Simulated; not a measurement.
This Si3Br structure is the end of a relaxation. The cell was found from a proposed guess, not taken from experiment.

Computed with DFT PBE, scalar-relativistic, plane waves, PAW. Cutoff 420 eV, Γ-centred mesh, Gaussian smearing, no spin polarisation.

```cif
data_structure
_symmetry_space_group_name_H-M 'P 1'
_symmetry_Int_Tables_number 1
_cell_length_a 3.9278
_cell_length_b 17.4501
_cell_length_c 5.8107
_cell_angle_alpha 90.000
_cell_angle_beta 90.000
_cell_angle_gamma 90.000
_cell_volume 398.27
loop_
_atom_site_label
_atom_site_type_symbol
_atom_site_fract_x
_atom_site_fract_y
_atom_site_fract_z
_atom_site_occupancy
Si1 Si 0.00000 0.23649 0.36466 1
Si2 Si 0.50000 0.23649 0.13534 1
Si3 Si 0.00000 0.76351 0.63534 1
Si4 Si 0.50000 0.76351 0.86466 1
Si5 Si 0.00000 0.66117 0.36881 1
Si6 Si 0.50000 0.66117 0.13119 1
Si7 Si 0.50000 0.55404 0.87212 1
Si8 Si 0.50000 0.44596 0.12788 1
Si9 Si 0.00000 0.55404 0.62788 1
Si10 Si 0.00000 0.44596 0.37212 1
Si11 Si 0.00000 0.33883 0.63119 1
Si12 Si 0.50000 0.33883 0.86881 1
Br1 Br 0.00000 0.11799 0.50804 1
Br2 Br 0.50000 0.11799 0.99196 1
Br3 Br 0.00000 0.88201 0.49196 1
Br4 Br 0.50000 0.88201 0.00804 1
```

Energies over the elements count from the elements' standard structures at the same level, with no fitted energy shifts. The references include crystalline Br.

Question: What space group does it have?

Answer: Pmna (No. 53). Conventional cell: a = 3.928 Å, b = 17.450 Å, c = 5.811 Å. Si on its first site has 1 Br at 2.23 Å and 3 Si at 2.36–2.37 Å; Si on its second site has 4 Si at 2.36–2.40 Å; Si on its third site has 4 Si at 2.40–2.42 Å; Br has 1 Si at 2.23 Å.

Question: How far does it lie from the elements in energy?

Answer: −0.168 eV/atom.

Question: Is it a metal?

Answer: No, the gap on the 8×2×6 mesh is 1.03 eV.

The last run used an 8×2×6 mesh (in the run's order of axes) for its 16-atom cell and Gaussian smearing of 0.02 eV. No dispersion correction is applied, so the spacing and binding between layers, chains or molecules are poorly described. Kohn–Sham gaps at this level usually fall short of measured ones. The reference form of Br is held partly by dispersion forces, which this level lacks. A later test with randomly moved atoms came back to the same energy, though modes that don't fit the test's cell weren't probed. Another cell of the same search, in R-3m, lies 52 meV/atom lower, so this cell isn't the stable form at this level.

Cost: 3 of the runs behind this (PBE cell relaxation; inputs of 8 to 16 atoms) took 1.7 to 7 min of wall time each, on one thread of Intel Xeon at 2.7 GHz. Launch command: `dft run input.yaml --threads 1 --pin off --max-ram 2560MiB --backend cpu --events-out ev --progress --plain --runs-dir out`. The hosts were shared, so the times are rough. The program was a development build.
